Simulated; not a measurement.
An input:

```yaml
crystal:
  lattice:
    - [3.4021066809, 0.0, 0.0]
    - [-1.7010533405, 2.9463108121, 0.0]
    - [0.0, 0.0, 5.5255867626]
  atoms:
    - { symbol: Er, position: [0.3333333333, 0.6666666667, 0.25], spin: 2.336 }
    - { symbol: Er, position: [0.6666666667, 0.3333333333, 0.75], spin: 2.336 }
hamiltonian:
  xc: lda
  pseudopotentials:
    kind: paw
    paw:
      Er: "pseudopotentials/Er.paw"
basis:
  ecutwfc: 420
  fft_grid_basis: typed
kpoints:
  mp_grid: { grid: [14, 14, 8], shift: [0, 0, 0] }
magnetization:
  spin_polarized: true
scf:
  occupations: { method: fermi_dirac, width: 0.05 }
output:
  stress: true
```

Output

```
Warning: the record states the generating functional pbe (its physics header spells it `PBE`), which answers neither for hamiltonian.xc's functional nor for the lda family's — results may be inconsistent (PPs are generated against a specific XC)
Warning: where this run starts from atoms, the 4f shell of Er (site 0, from 0) starts with a moment of 2.52 μB, by Hund's first rule and in the place of the 2.34 μB that the deck gives it, the electrons of either spin spread evenly over its orbitals. The first iterations hold it so, then one of them chooses the order of the orbitals in the run's own bands; that SCF has its whole band count from the start. From atoms the spins of two such shells start parallel, and a state with them opposed can lie lower; the other sense is tried behind the close alone, where the run goes by scf.lower_state_search: standard or full and nothing bars that. To start from spheres of the given moment, with no order chosen, type scf.initial_density.shell_occupations: []
Warning: where this run starts from atoms, the 4f shell of Er (site 1, from 0) starts with a moment of 2.52 μB, by Hund's first rule and in the place of the 2.34 μB that the deck gives it, the electrons of either spin spread evenly over its orbitals. The first iterations hold it so, then one of them chooses the order of the orbitals in the run's own bands; that SCF has its whole band count from the start. From atoms the spins of two such shells start parallel, and a state with them opposed can lie lower; the other sense is tried behind the close alone, where the run goes by scf.lower_state_search: standard or full and nothing bars that. To start from spheres of the given moment, with no order chosen, type scf.initial_density.shell_occupations: []
Engine: dft, aarch64-unknown-linux-gnu
Pseudopotentials: kind: paw
Pseudopotential: Er, paw, valence charge 22, recommended cutoff 420 eV (normal) 
Functional definition: SPW92
  exchange = slater_x
  correlation = pw_c
Crystal: 2 atoms, lattice volume = 55.387 Å³
Basis set: ecut = 420 eV, 1099 PW (Γ)
Bands: 30, of which v1, the nominal top of the filled ones, is band 22 counted from 1 (21 counted from 0)
Symmetry: 24 space group operations
Space group: P63/mmc (ITA 194), of the structure as read, at distance tolerance 3.8e-5 Å
Magnetic group: BNS 194.263 (UNI 1493), of the structure as read, at distance tolerance 3.8e-5 Å
k-points: 120 of 1568
Non-local potential: Er, projectors of the file, l = 0: 3, l = 1: 2, l = 2: 2, l = 3: 3
PAW form: soft (Blöchl's): semilocal exchange-correlation on the pseudo side does not see the compensation charge
PAW frozen core: Er, regenerated for the run's functional, and the local potential with it (the file was generated under x = pbe(κ = 0.804, μ = 0.2195149727645171), c = pbe(β = 0.06672455060314922))
PAW one-centre angular grid: Er, 590 points (default); XC on 64 Gauss nodes
Initial density: superposition of atomic densities (chi_scale 0.1, normalization cell)
Initial wavefunctions: pseudopotential atomic-orbital guess
Functional: x = slater, c = lda
SCF iter   1: F=—  HF=-23725.425372 eV  |F-HF|=—  |Δ(HF+E_count)|=         —  Δρ=1.68e-2 (↑1.68e-2 ↓1.54e-2)  dr2=4.58e-1  dr2_m=5.77e-3  M=4.771 μB ∫|m|=4.939 μB  β_m=0.30  ethr=3.10e-3  ⟨swp⟩=5.3  Hψ=28630  notcnv=0  defer=7
spin=Collinear: Kerker preconditioning applied to the charge; magnetization (m = ρ↑ − ρ↓) channel mixes plain (no charge-response kernel on spin).
SCF iter   2: F=—  HF=-23725.054202 eV  |F-HF|=—  |Δ(HF+E_count)|=   3.71e-1  Δρ=8.33e-3 (↑8.33e-3 ↓6.63e-3)  dr2=1.13e-1  dr2_m=3.75e-3  M=4.737 μB ∫|m|=4.932 μB  β_m=0.40  ethr=1.04e-3  ⟨swp⟩=2.7  Hψ=14790  notcnv=0  defer=23
SCF iter   3: F=—  HF=-23725.024568 eV  |F-HF|=—  |Δ(HF+E_count)|=   2.96e-2  Δρ=5.36e-3 (↑5.36e-3 ↓5.24e-3)  dr2=6.34e-2  dr2_m=1.24e-3  M=4.698 μB ∫|m|=4.953 μB  β_m=0.45  ethr=2.57e-4  ⟨swp⟩=3.0  Hψ=14154  notcnv=0  defer=23
SCF iter   4: F=—  HF=-23725.035272 eV  |F-HF|=—  |Δ(HF+E_count)|=   1.07e-2  Δρ=1.67e-3 (↑1.53e-3 ↓1.67e-3)  dr2=3.43e-3  dr2_m=2.37e-4  M=4.631 μB ∫|m|=4.963 μB  β_m=0.72  ethr=1.44e-4  ⟨swp⟩=2.2  Hψ=13974  notcnv=0  defer=23
SCF iter   5: F=—  HF=-23725.050161 eV  |F-HF|=—  |Δ(HF+E_count)|=         —  Δρ=1.04e-2 (↑9.10e-4 ↓1.04e-2)  dr2=7.54e-3  dr2_m=1.39e-2  M=4.549 μB ∫|m|=4.964 μB  β_m=0.72  ethr=7.81e-6  ⟨swp⟩=2.0  Hψ=15079  notcnv=0  defer=23
...
SCF iter  21: F=—  HF=-23725.056956 eV  |F-HF|=—  |Δ(HF+E_count)|=   1.02e-6  Δρ=9.26e-6 (↑2.20e-6 ↓9.26e-6)  dr2=9.12e-9  dr2_m=9.60e-9  M=4.568 μB ∫|m|=4.902 μB  β_m=0.52  ethr=2.42e-11  ⟨swp⟩=3.8  Hψ=26941  notcnv=0  defer=80
SCF iter  22: F=—  HF=-23725.056958 eV  |F-HF|=—  |Δ(HF+E_count)|=   1.68e-6  Δρ=7.79e-6 (↑1.93e-6 ↓7.79e-6)  dr2=7.64e-9  dr2_m=8.45e-9  M=4.569 μB ∫|m|=4.902 μB  β_m=0.77  ethr=2.07e-11  ⟨swp⟩=5.2  Hψ=36783  notcnv=0  defer=80
SCF iter  23: F=—  HF=-23725.056958 eV  |F-HF|=—  |Δ(HF+E_count)|=   6.81e-8  Δρ=6.84e-6 (↑1.52e-6 ↓6.84e-6)  dr2=2.53e-8  dr2_m=5.43e-9  M=4.569 μB ∫|m|=4.901 μB  β_m=0.87  ethr=1.74e-11  ⟨swp⟩=3.3  Hψ=24277  notcnv=0  defer=80
SCF iter  24: F=—  HF=-23725.056958 eV  |F-HF|=—  |Δ(HF+E_count)|=   5.82e-8  Δρ=6.14e-6 (↑1.67e-6 ↓6.14e-6)  dr2=2.59e-8  dr2_m=3.20e-9  M=4.569 μB ∫|m|=4.901 μB  β_m=0.93  ethr=1.74e-11  ⟨swp⟩=2.6  Hψ=20693  notcnv=0  defer=80
SCF iter  25: F=—  HF=-23725.056958 eV  |F-HF|=—  |Δ(HF+E_count)|=   2.12e-8  Δρ=1.94e-6 (↑5.33e-7 ↓1.94e-6)  dr2=2.18e-9  dr2_m=5.21e-10  M=4.569 μB ∫|m|=4.901 μB  β_m=0.97  ethr=1.74e-11  ⟨swp⟩=3.3  Hψ=22763  notcnv=0  defer=80
SCF iter  26: F=-23725.056958 eV  HF=-23725.056958 eV  |F-HF|=7.28e-12  |Δ(HF+E_count)|=   4.86e-9  Δρ=8.62e-7 (↑2.33e-7 ↓8.62e-7)  dr2=1.21e-10  dr2_m=1.28e-10  M=4.569 μB ∫|m|=4.902 μB  ethr=4.94e-12  ⟨swp⟩=3.6  Hψ=41907  notcnv=0
SCF 2 converged in 26 iterations: F = -23725.056958 eV  dr2 = 1.21e-10
SCF converged after 26 iterations
Magnetization: 4.5692 μB (24.2846 up, 19.7154 down)
Absolute magnetization: 4.8936 μB (∫|ρ↑−ρ↓|, with the PAW one-centre terms)
Spin contamination: 0.1930 ħ² per cell (⟨S²⟩ above its minimum at these occupations)
Per-site moments (μB) at R_I (Å): [(2.335768035883294, 1.3983164227937637), (2.3357680358832944, 1.3983164227937637)]
Free energy (F): -23725.056958 eV
Harris-Foulkes:  -23725.056958 eV  (|F-HF|=7.28e-12)
Internal energy: -23724.880219 eV  (E = F + TS)
E sigma→0 (E₀):  -23724.968588 eV
Entropy (-TS):   -0.176739 eV (-88.370 meV/atom)
Fermi energy:    13.909093 eV
--- Per-component energies (eV) ---
  E_band       = 109.015199
  E_kinetic    = 760.228580
  E_local      = -8727.685190  (includes V_loc(G=0)·N_el)
  E_nonlocal   = 1370.947670
  E_hartree    = 3725.866085
  E_xc         = -387.607970
  E_vxc        = -455.930321  (∫ρ·V_xc dr)
  E_paw        = -13817.263218  (= ΣΔE_a)
  E_vpaw       = -290.276705  (= ΣTr[D̂ρ^β])
  E_aug_tail   = -0.000000  (compensation charges beyond the density's cutoff)
  E_ewald      = -6653.115820
  E_core_change = 3.749646  (= ΣΔE_core)
  E_smearing   = -0.176739  (= −TS)
  E_closure    = 0.000000  (closes the sum)
  Σ components = -23725.056958   (vs F -23725.056958, Δ=0.00e0)
--- Stress (GPa, compression-positive) ---
        0.551571       0.000000       0.000000
        0.000000       0.551571      -0.000000
        0.000000      -0.000000       0.206822
  P = ⅓ Tr σ = 0.4367 GPa (4.367 kbar)
--- Band table (eV; the first three rows and the last of 336) ---
  k-point 0 ↑: bands = ["-35.1228", "-35.0467", "-9.7596", "-8.9534", "-8.9534", "-8.8369", "-8.8316", "-8.8316", "8.5700", "11.6357", "11.6905", "11.7455", "11.7455", "11.7987", "11.7987", "11.8902", "12.0499", "12.1708", "12.2143", "12.2143", "12.2736", "12.2736", "12.3726", "12.3806", "15.5532", "16.5717", "16.5717", "16.6164", "17.3302", "17.3302"]
  k-point 1 ↑: bands = ["-35.1199", "-35.0496", "-9.7273", "-8.9488", "-8.9488", "-8.8753", "-8.8363", "-8.8363", "8.6965", "11.6112", "11.6916", "11.7471", "11.7471", "11.7960", "11.7960", "11.8342", "12.0525", "12.1642", "12.2181", "12.2181", "12.2738", "12.2738", "12.3729", "12.3801", "15.4343", "16.5000", "16.5130", "16.5130", "17.2295", "17.2295"]
  k-point 2 ↑: bands = ["-35.1117", "-35.0579", "-9.6342", "-8.9829", "-8.9357", "-8.9357", "-8.8496", "-8.8496", "9.0610", "11.4273", "11.6945", "11.7407", "11.7517", "11.7517", "11.7888", "11.7888", "12.0603", "12.1434", "12.2285", "12.2285", "12.2730", "12.2730", "12.3737", "12.3791", "15.2383", "16.1913", "16.4249", "16.4249", "16.9896", "16.9896"]
  k-point 167 ↓: bands = ["-34.0833", "-34.0771", "-8.8871", "-8.7803", "-8.7639", "-8.5629", "-8.5082", "-8.4413", "13.1269", "13.4063", "13.5465", "13.6230", "13.6388", "13.6480", "13.7156", "13.7580", "13.7913", "13.8158", "13.8567", "13.9346", "13.9916", "14.0387", "14.0820", "14.1062", "14.1551", "14.1800", "15.7558", "15.7962", "17.3292", "20.4167"]
```

Open f shells have many self-consistent states, so the state found may not be the lowest.

Timing: the run behind this (2 atoms in its input) took 2.4 min of wall time on 4 threads (processor not recorded). The program was a development build.
